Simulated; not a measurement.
The calculation used DFT PBE, scalar-relativistic, plane waves, PAW. All cells share a 420 eV cutoff and Γ-centred k meshes spaced about 0.3 Å⁻¹ or finer (0.25 for metals, 2π included). No spin polarisation.

All energies are static (0 K, no zero-point motion).

Two relaxed structures of Zr5Cl:

A. Space group P-6m2 (No. 187), hexagonal, a = 3.252 Å, c = 14.348 Å. Zr on a site of symmetry 3m is surrounded by 3 Cl at 2.78 Å and 9 Zr at 3.17–3.25 Å; Zr on a second site of symmetry 3m has 12 Zr at 3.17–3.25 Å; around Zr on a site of symmetry -6m2 lie 12 Zr at 3.19–3.25 Å; Cl has 6 Zr at 2.78 Å and 6 Cl at 3.25 Å.

B. Space group P-3m1 (No. 164), trigonal, a = 3.244 Å, c = 14.616 Å. Zr on a site of symmetry 3m has 3 Cl at 2.88 Å and 9 Zr at 3.15–3.24 Å; around Zr on a second site of symmetry 3m lie 12 Zr at 3.15–3.24 Å; Zr on a site of symmetry -3m has 12 Zr at 3.19–3.24 Å; around Cl lie 6 Zr at 2.88 Å and 6 Cl at 3.24 Å.

**Question.** Which would you expect to be lower, and how large is the difference?

**Answer.** A is lower, by 62 meV/atom. A has space group P-6m2 (No. 187), 21.9 Å³/atom and no gap on its mesh; B has space group P-3m1 (No. 164), 22.2 Å³/atom and no gap. Both come from trial cells of a structure search.

Trial moments fell under 0.15 μB along the way in P-6m2 and P-3m1; another start might hold them. With atoms moved at random, A came back. B had no clear such test and can be a saddle point.

Wall times, where recorded: PBE single point (2 runs, 6 atoms), 28 to 40 s each on one thread; PBE cell relaxation (2 runs, 6 atoms), 52 s to 2 min each on one thread; PBE phonon run, 18 min on 3 threads. They ran on Intel Xeon at 2.5 GHz (Skylake/Cascade Lake). Each time covers all that its run computed. The hosts were shared with other jobs. The program was a development build.
